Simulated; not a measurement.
## B4As3N (ordering on zincblende): the band gap by level of theory

All numbers come from an electronic-structure code. The calculation is non-magnetic, and the structure need not be a phase that has been made.

B4As3N, ordered on the zincblende lattice (P-4m2) with 8 atoms a cell, relaxed with r2SCAN. Space group P-4m2 (No. 115), tetragonal; conventional cell a = 3.209 Å, c = 9.019 Å, 11.61 Å³ an atom. N is surrounded by 4 B at 1.81 Å; B is surrounded by 2 N at 1.81 Å and 2 As at 2.02 Å; As is surrounded by 4 B at 2.01–2.02 Å; B is surrounded by 4 As at 2.01–2.02 Å; As is surrounded by 4 B at 2.02 Å.

Relaxed lattice by functional, symmetry kept:

| functional | k mesh | a (Å) | c (Å) | volume (Å³/atom) |
| --- | --- | --- | --- | --- |
| PBE | 8×8×4 | 3.222 | 9.069 | 11.77 |
| r2SCAN | 8×8×4 | 3.209 | 9.019 | 11.61 |

Gaps on the r2SCAN cell, each the least over its mesh and the special points:

| level | k mesh | gap (eV) | kind | edges | least direct gap (eV) | rough cost |
| --- | --- | --- | --- | --- | --- | --- |
| PBE | 8×8×4 | 0.26 | direct | Γ | 0.26 | 50 core-seconds |
| PBE+SOC | 8×8×4 | 0.20 | direct | Γ | 0.20 | 4 core-minutes |
| r2SCAN | 8×8×4 | 0.48 | direct | Γ | 0.48 | 60 core-seconds |

PBE, PBE+SOC: smearing of 0.02 eV; the others have fixed occupations.
Wave cutoffs: 420 eV, 500 eV (r2SCAN). Set aside, since their points miss a band edge that the other levels read or their mesh is too coarse: HSE06, PBE0.
Costs come from shared machines and give only the order; PBE's includes the band path. The runs had 4 threads of Intel(R) Xeon(R) Processor @ 2.50GHz (Skylake/Cascade Lake), on a shared host.

The r2SCAN gap is direct at Γ: 0.48 eV. Spin-orbit coupling changes the PBE gap by -0.07 eV, to 0.20 eV. With so small a gap spin-orbit coupling can invert the bands, which the size of the gap doesn't show: the edges may have crossed and parted again.

For gaps to 0.1 eV, spin-orbit coupling (up to 0.07 eV here) is at the margin. Among these functionals the gap stays direct.

r2SCAN (ground state on 6×6×2): The electronic dielectric tensor ε∞ is 8.9 along x and y, 9.1 along z. Born charges, averaged over directions: N -2.59, B -0.37 to +1.32, As +0.11 to +0.46 e. The program warns that the response isn't settled on this k mesh.

Only the levels marked +SOC include spin-orbit coupling.
